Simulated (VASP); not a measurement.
# InAs: relaxation of the cell

InAs, F-43m (no. 216), 2 atoms in the cell. PBE; PAW potentials In, As (PBE set).

## Input

INCAR:
```
SYSTEM = InAs
PREC = Accurate ; ENCUT = 600
EDIFF = 1E-7 ; ISMEAR = 0
SIGMA = 0.02 ; LREAL = .False.
LASPH = .True. ; ALGO = Normal
NELM = 100 ; ISIF = 3
LWAVE = .False. ; LCHARG = .False.
IBRION = 2 ; NSW = 30
EDIFFG = -0.005
```

KPOINTS:
```
k-points
0
Gamma
  8 8 8
```

POSCAR:
```
InAs
1.0
    0.0000000000      3.0180000000      3.0180000000
    3.0180000000      0.0000000000      3.0180000000
    3.0180000000      3.0180000000      0.0000000000
In As
1 1
Direct
    0.0000000000      0.0000000000      0.0000000000
    0.7500000000      0.7500000000      0.7500000000
```

Commands:
```
cat potpaw_PBE.64/In/POTCAR potpaw_PBE.64/As/POTCAR > POTCAR
mpirun -np 1 vasp_std > vasp.out
```

## Result

- Volume (A^3): 59.894
- Pressure left (GPa): 0.01
- Ionic steps: 3
- SCF steps in all: 31

Ionic steps:

| Step | Energy (eV) | Volume (A^3/atom) | Pressure (GPa) | SCF steps |
|---|---|---|---|---|
| 1 | -7.62101 | 27.4889 | 5.24 | 13 |
| 2 | -7.67975 | 31.2216 | -1.85 | 10 |
| 3 | -7.69506 | 29.9469 | 0.01 | 8 |

VASP 6.6.1 took 31 s on 1 core (AMD EPYC 9R45 (Zen 5)), a shared host.
